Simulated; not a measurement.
## Structure search for B4MoRu

All numbers below come from DFT PBE, scalar-relativistic, plane waves, PAW. All cells share a 420 eV cutoff and Γ-centred k meshes spaced at most about 0.3 Å⁻¹ (about 0.25 or finer for metals, 2π included). Spin is collinear in cells that carry moments; the others ran without spin or lost their moments.

Formation energies are uncorrected and refer to the elements' standard structures at the same level.

Temperature and zero-point effects are left out. Only the structures computed here compete, so a lower one can exist. Another magnetic order may lie lower.

Invented guesses were relaxed alike, and ends that match in structure, energy and magnetic state were merged. ΔE counts from the first row. Coordination counts B atoms around Mo and Ru (those within 1.25 times the shortest such distance or 1.15 times the sum of covalent radii, 1.27 where that leaves under three; a plus sign parts nearer from farther groups; the shortest distance is added where it exceeds 1.18 times the sum of covalent radii). The ends were matched against large subsets of the Crystallography Open Database and the Materials Project, so a missing match doesn't prove that a structure is unreported.

```csv
#,reached from,type and space group,atoms,Å³/atom,coordination,ΔE (meV/atom),gap on mesh (eV),moments,in databases
1,TiNbB4 type (P6/mmm),P6/mmm (No. 191),6,8.7,"Mo 12, Ru 12",0,0.00,none,no match
2,CeGaCu4 type (Cmmm),Cmmm (No. 65),6,9.0,"Mo 2+8, Ru 8",368,0.00,none,no match
3,TbInPt4 type (F-43m),F-43m (No. 216),6,8.6,"Mo 12, Ru 12",626,0.00,none,no match
4,CrIrO4 type (Cmmm),Cmmm (No. 65),6,13.3,"Mo 6, Ru 6",1293,0.00,none,no match
5,random cell,F-43m (No. 216),6,14.6,"Mo 4, Ru 12 from 3.0 Å",1472,0.00,"parallel, 2.2 μB",no match
6,random cell,P-43m (No. 215),6,16.4,"Mo 4, Ru 4",1568,0.00,"parallel, 0.2 μB",no match
```

The lowest: Space group P6/mmm (No. 191), hexagonal, a = 3.003 Å, c = 6.718 Å. B is surrounded by 3 B at 1.73 Å, 3 Mo at 2.41 Å and 3 Ru at 2.42 Å; around Mo lie 12 B at 2.41 Å; around Ru lie 12 B at 2.42 Å. Its energy over the elements is −0.09 eV/atom. Whether it is stable depends on the other phases of the system, which aren't compared here. An observed structure of this formula, if there is one, may be missing.

```xyz
6
Lattice="3.0034 0.0000 0.0000 -1.5017 2.6010 0.0000 0.0000 0.0000 6.7176" Properties=species:S:1:pos:R:3 pbc="T T T"
B     0.0000    1.7340    5.0366
B     0.0000    1.7340    1.6810
B     1.5017    0.8670    5.0366
B     1.5017    0.8670    1.6810
Mo    0.0000    0.0000    3.3588
Ru    0.0000    0.0000    0.0000
```

The second: Space group Cmmm (No. 65), orthorhombic, a = 4.859 Å, b = 7.616 Å, c = 2.911 Å. B on a site of symmetry m2m is surrounded by 4 B at 1.92 Å, 2 Ru at 2.17 Å, 1 Mo at 2.20 Å and 2 B at 2.50 Å; around B on a site of symmetry 2/m lie 4 B at 1.92 Å and 2 Ru at 2.26 Å; around Mo lie 2 B at 2.20 Å, 8 B at 2.69 Å and 4 Ru at 2.83 Å; Ru has 8 B at 2.17–2.26 Å and 4 Mo at 2.83 Å. Counting B atoms around Mo and Ru, the first has Mo 12, Ru 12 and the second has Mo 2+8, Ru 8. The first and the second both hold B–B nets. Cells relaxed within their symmetry can be saddle points. Some types were kept out of the candidates beforehand, so the set may lack a known form.
